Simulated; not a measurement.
# Energy, volume and coordination in InGaP₂

Method: DFT PBE, scalar-relativistic, plane waves, PAW. All cells share a 420 eV cutoff and Γ-centred k meshes spaced at most about 0.3 Å⁻¹ (about 0.25 or finer for metals, 2π included). No spin polarisation.

Temperature and zero-point effects are left out. Rows are sorted by volume; energies count from the lowest form computed. Coordination counts P atoms around Ga and In (those within 1.25 times the shortest such distance or 1.15 times the sum of covalent radii; the shortest distance is added where it is long for a bond). The table shows 6 of 7 forms computed.

```
row    form             source  atoms                      coordination  V (Å³/atom)  gap on mesh (eV)  ΔE (meV/atom)
  1  P6/mmm           invented      4                        In 2, Ga 2         18.8                 0            648
  2  P4/mmm           invented      4                        In 6, Ga 6         19.4                 0            351
  3   P-4m2           invented      4                        In 4, Ga 4         23.6              0.76              0
  4    P3m1           invented      4                        In 4, Ga 4         23.6              0.50             19
  5     R3m  Materials Project      4                        In 4, Ga 4         23.6              0.53              ?
  6    Pmmm           invented      4  In 4 from 3.0 Å, Ga 4 from 3.6 Å         28.2                 0            825
```

The cell of row 5:

```cif
data_structure
_symmetry_space_group_name_H-M 'R3m:H'
_symmetry_Int_Tables_number 160
_cell_length_a 4.0533
_cell_length_b 4.0533
_cell_length_c 19.9360
_cell_angle_alpha 90.000
_cell_angle_beta 90.000
_cell_angle_gamma 120.000
_cell_volume 283.66
loop_
_atom_site_label
_atom_site_type_symbol
_atom_site_symmetry_multiplicity
_atom_site_Wyckoff_symbol
_atom_site_fract_x
_atom_site_fract_y
_atom_site_fract_z
_atom_site_occupancy
In1 In 3 a 0.33333 0.66667 0.16719 1
Ga1 Ga 3 a 0.00000 0.00000 0.00022 1
P1 P 3 a 0.00000 0.00000 0.11949 1
P2 P 3 a 0.33333 0.66667 0.29643 1
```

Question: How far above the lowest form does the open row lie?

Answer: 11 meV/atom, which puts it above row 3 and below row 4. Counting P atoms around Ga and In, row 5 and the lowest form (row 3) both have In 4, Ga 4.

The lowest form is an invented cell; the lowest one relaxed from a database has In and Ga ordered on zinc blende sites, space group R3m (No. 160) and lies 11 meV/atom higher.

Kohn–Sham gaps at this level usually fall short of measured ones. Cells relaxed within their symmetry can be saddle points. Some structure types and database cells were kept out of the candidates from the start, so a known form may be missing.
